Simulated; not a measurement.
**TiS (NiAs type): from the first guess to the electronic structure**

Method: DFT PBEsol, scalar-relativistic, plane waves, PAW.

**1. The structure to begin with**

It takes space group P6_3/mmc (No. 194, hexagonal). The conventional cell has a = 4.019 Å, b = 4.019 Å, c = 5.601 Å, α = 90.00°, β = 90.00°, γ = 120.00°. Ti (site symmetry -3m) is surrounded by 6 S at 2.71 Å and 2 Ti at 2.80 Å. S (site symmetry -6m2) has 6 Ti at 2.71 Å as nearest neighbours.

Structure file:

```cif
data_structure
_symmetry_space_group_name_H-M 'P6_3/mmc'
_symmetry_Int_Tables_number 194
_cell_length_a 4.0187
_cell_length_b 4.0187
_cell_length_c 5.6011
_cell_angle_alpha 90.000
_cell_angle_beta 90.000
_cell_angle_gamma 120.000
_cell_volume 78.34
loop_
_atom_site_label
_atom_site_type_symbol
_atom_site_symmetry_multiplicity
_atom_site_Wyckoff_symbol
_atom_site_fract_x
_atom_site_fract_y
_atom_site_fract_z
_atom_site_occupancy
Ti1 Ti 2 a 0.00000 0.00000 0.00000 1
S1 S 2 c 0.33333 0.66667 0.25000 1
```

Starting moments: Ti 2.00 μB.

**2. Full relaxation**

input.yaml

```yaml
crystal:
  lattice:
    - [4.0187067309, 0.0, 0.0]
    - [-2.0093533655, 3.4803021193, 0.0]
    - [0.0, 0.0, 5.6010933271]
  atoms:
    - { symbol: Ti, position: [0.0, 0.0, 0.0], spin: 2.0 }
    - { symbol: Ti, position: [0.0, 0.0, 0.5], spin: 2.0 }
    - { symbol: S, position: [0.3333333333, 0.6666666667, 0.25] }
    - { symbol: S, position: [0.6666666667, 0.3333333333, 0.75] }
basis:
  ecutwfc: 420
  ecutrho_ratio: 4
kpoints:
  mp_grid: { grid: [10, 10, 6] }
hamiltonian:
  xc: pbesol
scf:
  occupations: { method: gaussian, width: 0.05 }
output:
  forces: true
  stress: true
  eigenvalues: true
  populations: true
magnetization:
  spin_polarized: true
relax:
  f_tol: 0.01
  max_steps: 60
  cell: { stress_tol: 0.04 }
```

What time and memory should one allow on 4 threads of an Arm CPU, shared host?

About 77 s, with a peak of 0.51 GiB.
